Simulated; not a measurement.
**Structure relaxation of SnSbTe**

All numbers below come from DFT PBE, scalar-relativistic, plane waves, PAW. Cutoff 420 eV, Γ-centred k mesh, Gaussian smearing, no spin polarisation in the final step.

SnSbTe was placed on the matlockite structure type (P4/nmm, No. 129), with Sn in place of Pb, Sb in place of Cl, Te in place of F, at a guessed volume.

```
Sn Sb Te
1.0
     4.48583    0.00000    0.00000
     0.00000    4.48583    0.00000
     0.00000    0.00000    7.89450
Sn Sb Te
2 2 2
Direct
  0.50000 0.00000 0.20550
  0.00000 0.50000 0.79450
  0.50000 0.00000 0.64850
  0.00000 0.50000 0.35150
  0.00000 0.00000 0.00000
  0.50000 0.50000 0.00000
```

Cell and atoms relax at zero pressure; the relaxation can't lower the symmetry of the start. After a coarse first stage the cell is made exact in the group found at 0.06 Å.

The zero of energy is the elements' standard structures at the same level; no fitted shifts are applied.

Q: Describe the relaxed structure.

A: It keeps P4/nmm (No. 129), but not the shape of the type it started on. Conventional cell: a = 5.391 Å, c = 7.567 Å. Around Sn lie 1 Sb at 2.81 Å and 4 Te at 2.96 Å; Sb has 1 Sn at 2.81 Å; Te is coordinated by 4 Sn at 2.96 Å.

Space group P4/nmm:1 (No. 129). a = 5.391 Å, b = 5.391 Å, c = 7.567 Å, α = 90.00°, β = 90.00°, γ = 90.00°
```csv
atom,site,symmetry,x,y,z
Sn,2c,4mm,0.5000,0.0000,0.1615
Sb,2c,4mm,0.5000,0.0000,0.5334
Te,2a,-4m2,0.0000,0.0000,0.0000
```

Q: What are its volume, energy, density and gap?

A: The volume per atom is 36.65 Å³ and the density is 5.56 g/cm³. The energy over the elements is 0.21 eV/atom and the gap on the 8×8×6 mesh is 0 eV (a metal).

The final run used a 8×8×6 mesh on its 6-atom cell and 0.10 eV smearing. The k mesh leaves about 4 meV/atom of noise in metals. Spin–orbit coupling is left out. Symmetry constrained the relaxation, so the result can be a saddle point.

Cost: 5 runs of about 23 core-minutes in all, on Arm Neoverse V1 (shared hosts).